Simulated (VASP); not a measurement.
Au (a cell with a defect), 31 atoms in the cell. The cell holds a defect, 31 atoms: a = 8.316 Å, b = 8.316 Å, c = 8.316 Å, α = 90.00°, β = 90.00°, γ = 90.00°. The cell was built by a generator and needn't be a form met in nature.

| Item | Value |
| --- | --- |
| Program | VASP 6.6.1 |
| Task | relaxation of the atoms |
| Functional | PBE |
| Potentials or basis | VASP PAW PBE potentials, release 64 (Au) |
| Cutoff | 320 eV |
| k mesh | 5 × 5 × 5 |
| Occupations | fermi-dirac, width 0.05 eV |
| Spin | no spin polarisation |
| Further INCAR settings | ALGO = Normal; EDIFF = 1e-06; IBRION = 2; EDIFFG = -0.01; NSW = 60 |

Potentials or basis: VASP PAW PBE potentials, release 64 (Au).

Launch:

```bash
$ cat potpaw_PBE.64/Au/POTCAR > POTCAR
$ mpirun -np 1 vasp_std > vasp.out
```

Hardware: 1 thread of Intel(R) Xeon(R) Platinum 8175M CPU @ 2.50GHz (Skylake/Cascade Lake), with other jobs on the host.

Problem. How long does it take, and how much memory?

Solution. Run time: 2.2 h on 1 thread of Intel(R) Xeon(R) Platinum 8175M CPU @ 2.50GHz (Skylake/Cascade Lake), on a shared host, peak memory 0.58 GiB. Counts: scf iterations 47, k points 10, ion steps 6.
